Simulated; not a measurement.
# Energy ranking of Bi5O2 structures

The calculation used DFT PBE, scalar-relativistic, plane waves, PAW. All cells share a 420 eV cutoff and Γ-centred k meshes spaced at most about 0.3 Å⁻¹ (about 0.25 or finer for metals, 2π included). No spin polarisation.

Energies over the elements count from the elements' standard structures at the same level (O₂ as a molecule), with no fitted energy shifts.

These are static total energies at zero pressure. The comparison covers the computed candidates alone. For metals, differences of a few meV/atom aren't resolved. These runs have no spin–orbit coupling, which can matter for Bi. In I4/mmm at 25.2 Å³/atom, I4/mmm at 24.0 Å³/atom, I4/m, C2/m an odd number of electrons in the primitive cell allows no gap without spin; a larger cell or a magnetic state could open one.

Invented guesses were relaxed alike, and ends that match in structure were merged. ΔE counts from the first row. Coordination counts Bi atoms around O (those within 1.25 times the shortest such distance or 1.15 times the sum of covalent radii; a plus sign parts nearer from farther groups).

```json
{"#": "1", "reached from": "a cell proposed by chemical analogy", "type and space group": "I4/mmm (No. 139)", "atoms": "7", "Å³/atom": "25.2", "coordination": "O 4", "ΔE (meV/atom)": "0", "gap on mesh (eV)": "0.00"}
{"#": "2", "reached from": "a cell proposed by chemical analogy", "type and space group": "I4/mmm (No. 139)", "atoms": "7", "Å³/atom": "24.0", "coordination": "O 1+4", "ΔE (meV/atom)": "63", "gap on mesh (eV)": "0.00"}
{"#": "3", "reached from": "Ga2Te5 type (I4/m)", "type and space group": "I4/m (No. 87)", "atoms": "7", "Å³/atom": "25.2", "coordination": "O 4", "ΔE (meV/atom)": "63", "gap on mesh (eV)": "0.00"}
{"#": "4", "reached from": "a cell proposed by chemical analogy, changed on relaxing", "type and space group": "C2/m (No. 12)", "atoms": "7", "Å³/atom": "24.9", "coordination": "O 3+2", "ΔE (meV/atom)": "68", "gap on mesh (eV)": "0.00"}
```

The lowest: Space group I4/mmm (No. 139), tetragonal, a = 3.967 Å, c = 22.421 Å. Bi on a site of symmetry 4mm has 4 O at 2.36 Å, 12 Bi at 3.68–3.97 Å and 1 Bi at 4.33 Å; Bi on a second site of symmetry 4mm is surrounded by 4 Bi at 3.41 Å, 4 Bi at 3.68 Å and 5 Bi at 3.90–3.97 Å; Bi on a site of symmetry 4/mmm is surrounded by 8 Bi at 3.41 Å, 4 Bi at 3.97 Å and 2 Bi at 4.33 Å; around O lie 4 Bi at 2.36 Å and 4 O at 2.80 Å. Its energy over the elements is −0.40 eV/atom. It lies below the elements, which doesn't yet make it stable against other compounds or structures. An observed structure of this formula, if there is one, may be missing.

```cif
data_structure
_symmetry_space_group_name_H-M 'I4/mmm'
_symmetry_Int_Tables_number 139
_cell_length_a 3.9665
_cell_length_b 3.9665
_cell_length_c 22.4208
_cell_angle_alpha 90.000
_cell_angle_beta 90.000
_cell_angle_gamma 90.000
_cell_volume 352.76
loop_
_atom_site_label
_atom_site_type_symbol
_atom_site_symmetry_multiplicity
_atom_site_Wyckoff_symbol
_atom_site_fract_x
_atom_site_fract_y
_atom_site_fract_z
_atom_site_occupancy
Bi1 Bi 4 e 0.50000 0.50000 0.19326 1
Bi2 Bi 4 e 0.00000 0.00000 0.08687 1
Bi3 Bi 2 b 0.50000 0.50000 0.00000 1
O1 O 4 d 0.00000 0.50000 0.25000 1
```

The second: Space group I4/mmm (No. 139), tetragonal, a = 3.513 Å, c = 27.255 Å. Bi on a site of symmetry 4mm is surrounded by 1 O at 3.42 Å and 12 Bi at 3.51–3.72 Å; Bi on a second site of symmetry 4mm is surrounded by 1 O at 2.30 Å, 4 O at 2.57 Å and 12 Bi at 3.51–3.86 Å; around Bi on a site of symmetry 4/mmm lie 12 Bi at 3.51–3.57 Å; around O lie 1 Bi at 2.30 Å, 4 Bi at 2.57 Å, 4 O at 2.98 Å and 1 Bi at 3.42 Å. Counting Bi atoms around O, the first has O 4 and the second has O 1+4. Cells relaxed within their symmetry can be saddle points. Some types were kept out of the candidates beforehand, so the set may lack a known form.
